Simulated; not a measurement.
Theory: DFT PBE, scalar-relativistic, plane waves, PAW. Settings: cutoff 420 eV, Γ-centred meshes spaced at most about 0.3 Å⁻¹ (2π included), Gaussian smearing. No spin polarisation.

Temperature and zero-point effects are left out.

Compare these two cells of NaBeF₃, each relaxed at this level.

1.

```yaml
crystal:
  lattice:
    - [3.56893, 0.00000, 0.00000]
    - [0.00000, 3.56893, 0.00000]
    - [0.00000, 0.00000, 3.56893]
  atoms:
    - { symbol: Na, position: [0.00000, 0.00000, 0.00000] }
    - { symbol: Be, position: [0.50000, 0.50000, 0.50000] }
    - { symbol: F, position: [0.00000, 0.50000, 0.50000] }
    - { symbol: F, position: [0.50000, 0.00000, 0.50000] }
    - { symbol: F, position: [0.50000, 0.50000, 0.00000] }
```

2.

```yaml
crystal:
  lattice:
    - [2.91391, 0.00000, 0.00000]
    - [0.00000, 5.24121, 0.00000]
    - [0.00000, 0.00000, 9.75444]
  atoms:
    - { symbol: Na, position: [0.00000, 0.17624, 0.90509] }
    - { symbol: Na, position: [0.00000, 0.82376, 0.40509] }
    - { symbol: Be, position: [0.50000, 0.31889, 0.21869] }
    - { symbol: Be, position: [0.50000, 0.68110, 0.71869] }
    - { symbol: F, position: [0.00000, 0.46958, 0.25828] }
    - { symbol: F, position: [0.00000, 0.53042, 0.75828] }
    - { symbol: F, position: [0.50000, 0.07695, 0.30402] }
    - { symbol: F, position: [0.50000, 0.92305, 0.80402] }
    - { symbol: F, position: [0.50000, 0.28632, 0.06444] }
    - { symbol: F, position: [0.50000, 0.71368, 0.56444] }
```

Question: Which form is favoured at zero pressure, and by what margin per atom?

Answer: Cell 2 is lower, by 154 meV/atom. Cell 1 has the cubic perovskite type, space group Pm-3m (No. 221), 9.1 Å³/atom and a gap of 7.47 eV on its mesh; cell 2 has space group Pmc2_1 (No. 26), 14.9 Å³/atom and a gap of 6.72 eV. Counting F atoms around Be and Na (those within 1.25 times the shortest such distance or 1.15 times the sum of covalent radii; a plus sign parts nearer from farther groups), cell 1 has Na 12, Be 6 and cell 2 has Na 5, Be 2+2. The lower one is the more open, so pressure narrows the difference. In cell 1, Na has 12 F at 2.52 Å; around Be lie 6 F at 1.78 Å; F has 2 Be at 1.78 Å, 4 Na at 2.52 Å and 8 F at 2.52 Å. In cell 2, Na has 4 F at 2.20–2.21 Å and 1 F at 2.34 Å; around Be lie 2 F at 1.51–1.52 Å and 2 F at 1.70 Å; F on its first site has 2 Be at 1.70 Å and 1 Na at 2.34 Å; 2 more sites not described. Origin: cell 1, invented; cell 2, invented, then shaken at random and relaxed again. Shaken at random and relaxed again, cell 1 falls into cell 2, 154 meV/atom lower, so it is a saddle point or a shallow minimum.

Kohn–Sham gaps at this level usually fall short of measured ones. Cells without such a test can be saddle points.
